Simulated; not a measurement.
# Structure optimisation: manganese, fcc

Theory: DFT, PBEsol, plane waves (420 eV) with PAW, scalar-relativistic. (PAW data from PBE, frozen cores regenerated.)

k-point mesh 15×15×15, Fermi-Dirac smearing 0.1 eV, no spin polarisation. Cell and atoms relax.

Starting structure:

```xyz
1
Lattice="0.0000 1.8044 1.8044 1.8044 0.0000 1.8044 1.8044 1.8044 0.0000" Properties=species:S:1:pos:R:3 pbc="T T T"
Mn    0.0000    0.0000    0.0000
```

Question: What cell does the relaxation end in?

Answer: Fm-3m with a = 3.461 Å; 10.37 Å³ per atom against 11.75 at the start (-11.8 %).

Question: How much energy does the relaxation gain?

Answer: 141.2 meV per atom.

Spin polarisation is off here; a magnetic state may lie lower.

The PBEsol relaxation behind this took 2.9 s of wall time on 2 threads (processor not recorded). The program was a development build.
